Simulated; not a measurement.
Input

```yaml
crystal:
  lattice:
    - [-2.3176606857, 2.3176606857, 2.3176606857]
    - [2.3176606857, -2.3176606857, 2.3176606857]
    - [2.3176606857, 2.3176606857, -2.3176606857]
  atoms:
    - { symbol: Ca, position: [0.0, 0.0, 0.0] }
hamiltonian:
  xc: rpbe
  pseudopotentials:
    kind: paw
    paw:
      Ca: "pseudopotentials/Ca.paw"
basis:
  ecutwfc: 420
  fft_grid_basis: typed
kpoints:
  mp_grid: { grid: [11, 11, 11], shift: [0, 0, 0] }
magnetization:
  spin_polarized: false
scf:
  occupations: { method: fermi_dirac, width: 0.1 }
  lower_state_search: "off"
output:
  stress: true
```

and its output:

```
Engine: dft, aarch64-unknown-linux-gnu
Pseudopotentials: kind: paw
Pseudopotential: Ca, paw, valence charge 10, recommended cutoff 420 eV (normal) 
Functional definition: RPBE
  parameter kappa = 0.804
  parameter beta = 0.06672455060314922
  exchange = rpbe_x(kappa = kappa, mu = beta*pi^2/3)
  correlation = pbe_c(beta = beta)
Crystal: 1 atoms, lattice volume = 49.798 Å³
Basis set: ecut = 420 eV, 959 PW (Γ)
Bands: 9, of which v1, the nominal top of the filled ones, is band 5 counted from 1 (4 counted from 0)
Symmetry: 48 space group operations
Space group: Im-3m (ITA 229), of the structure as read, at distance tolerance 3.7e-5 Å
k-points: 56 of 1331
Non-local potential: Ca, projectors of the file, l = 0: 3, l = 1: 2, l = 2: 2
PAW form: soft (Blöchl's): semilocal exchange-correlation on the pseudo side does not see the compensation charge
PAW frozen core: Ca, regenerated for the run's functional, and the local potential with it (the file was generated under x = pbe(κ = 0.804, μ = 0.2195149727645171), c = pbe(β = 0.06672455060314922))
PAW one-centre angular grid: Ca, 110 points (default); XC on 64 Gauss nodes
Initial density: superposition of atomic densities (neutral atoms: chi_scale 0, normalization atom), corrected by the library's trained network
Initial wavefunctions: pseudopotential atomic-orbital guess
Functional: x = rpbe, c = pbe(β = 0.06672455060314922)
SCF iter   1: F=—  HF=-1821.195357 eV  |F-HF|=—  |Δ(HF+E_count)|=         —  Δρ=1.47e-3  dr2=1.21e-3  ethr=1.77e-3  ⟨swp⟩=5.7  Hψ=4053  notcnv=0
SCF iter   2: F=—  HF=-1821.195795 eV  |F-HF|=—  |Δ(HF+E_count)|=   4.38e-4  Δρ=9.38e-4  dr2=5.65e-4  ethr=1.21e-5  ⟨swp⟩=1.6  Hψ=1037  notcnv=0
SCF iter   3: F=—  HF=-1821.195978 eV  |F-HF|=—  |Δ(HF+E_count)|=   1.83e-4  Δρ=1.85e-4  dr2=2.54e-5  ethr=5.65e-6  ⟨swp⟩=2.3  Hψ=746  notcnv=0
SCF iter   4: F=—  HF=-1821.195975 eV  |F-HF|=—  |Δ(HF+E_count)|=   2.86e-6  Δρ=4.49e-5  dr2=2.87e-7  ethr=2.54e-7  ⟨swp⟩=2.1  Hψ=659  notcnv=0
iter 5 did not close the SCF: its close was put off for the readings that it lacked (scf_convergence_deferred on its scf_iter line)
SCF iter   5: F=-1821.195976 eV  HF=-1821.195976 eV  |F-HF|=1.04e-8  |Δ(HF+E_count)|=   7.71e-7  Δρ=4.03e-6  dr2=5.00e-9  ethr=2.87e-9  ⟨swp⟩=2.9  Hψ=834  notcnv=0
SCF iter   6: F=-1821.195976 eV  HF=-1821.195976 eV  |F-HF|=4.21e-11  |Δ(HF+E_count)|=   1.14e-8  Δρ=7.57e-7  dr2=4.47e-10  ethr=5.00e-11  ⟨swp⟩=1.6  Hψ=1603  notcnv=0
SCF 1 converged in 6 iterations: F = -1821.195976 eV  dr2 = 4.47e-10
SCF converged after 6 iterations
Free energy (F): -1821.195976 eV
Harris-Foulkes:  -1821.195976 eV  (|F-HF|=4.21e-11)
Internal energy: -1821.148298 eV  (E = F + TS)
E sigma→0 (E₀):  -1821.172137 eV
Entropy (-TS):   -0.047678 eV (-47.678 meV/atom)
Fermi energy:    3.998339 eV
--- Per-component energies (eV) ---
  E_band       = -188.490186
  E_kinetic    = 274.261662
  E_local      = -896.721400  (includes V_loc(G=0)·N_el)
  E_nonlocal   = 62.327371
  E_hartree    = 302.096896
  E_xc         = -135.951331
  E_vxc        = -168.771994  (∫ρ·V_xc dr)
  E_paw        = -861.845541  (= ΣΔE_a)
  E_vpaw       = -63.779147  (= ΣTr[D̂ρ^β])
  E_aug_tail   = -0.000006  (compensation charges beyond the density's cutoff)
  E_ewald      = -565.264706
  E_core_change = -0.051242  (= ΣΔE_core)
  E_smearing   = -0.047678  (= −TS)
  E_closure    = 0.000000  (closes the sum)
  Σ components = -1821.195976   (vs F -1821.195976, Δ=0.00e0)
--- Stress (GPa, compression-positive) ---
       -1.507199       0.000000       0.000000
       -0.000000      -1.507199       0.000000
        0.000000       0.000000      -1.507199
  P = ⅓ Tr σ = -1.5072 GPa (-15.072 kbar)
```

The RPBE equation of state behind this took 0.64 s of wall time on 2 threads (processor not recorded). The program was a development build.
